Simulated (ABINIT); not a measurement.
## TiSe2: single point with PBE

The system is TiSe2.

```
Ti Se
1.0
     3.68540    0.00000    0.00000
     0.00000    3.68540    0.00000
     0.00000    0.00000    4.89586
Ti Se
1 2
Direct
  0.00000 0.00000 0.00000
  0.00000 0.00000 0.50000
  0.50000 0.50000 0.00000
```

The cell was built by a generator and needn't be a form met in nature.

```
Program             : ABINIT 10.8.3 (patched build)
Task                : single point
Functional          : PBE
Potentials or basis : JTH PAW PBE v2.0
Cutoff              : 408 eV
k mesh              : 7 × 7 × 6
Occupations         : fermi-dirac, width 0.05 eV
Spin                : no spin polarisation
```

```yaml
Pressure: 0.1 GPa
Band_gap_on_the_k_mesh: none (metal or under the smearing width)
Valence_electrons_inside_the_program's_atomic_spheres: Ti 10.12; Se 3.95, 3.99
```

Stress tensor (GPa, compression positive):
```
-0.22  0.00  0.00
 0.00 -0.22  0.00
 0.00  0.00  0.62
```

Levels at points of the mesh, in eV from the Fermi level:
| k point | band 9 | band 10 | band 11 | band 12 | band 13 | band 14 | band 15 | band 16 |
| --- | --- | --- | --- | --- | --- | --- | --- | --- |
| (0.00, 0.00, 0.00) | -2.17 | -1.21 | 0.07 | 0.31 | 0.42 | 0.42 | 0.51 | 0.51 |
| (0.00, 0.00, 0.50) | -1.80 | -1.80 | -1.28 | -1.28 | -1.16 | 0.07 | 2.29 | 2.30 |

Wall time 28 s on 1 thread of Arm Neoverse V2 (shared host), peak memory 0.13 GiB.
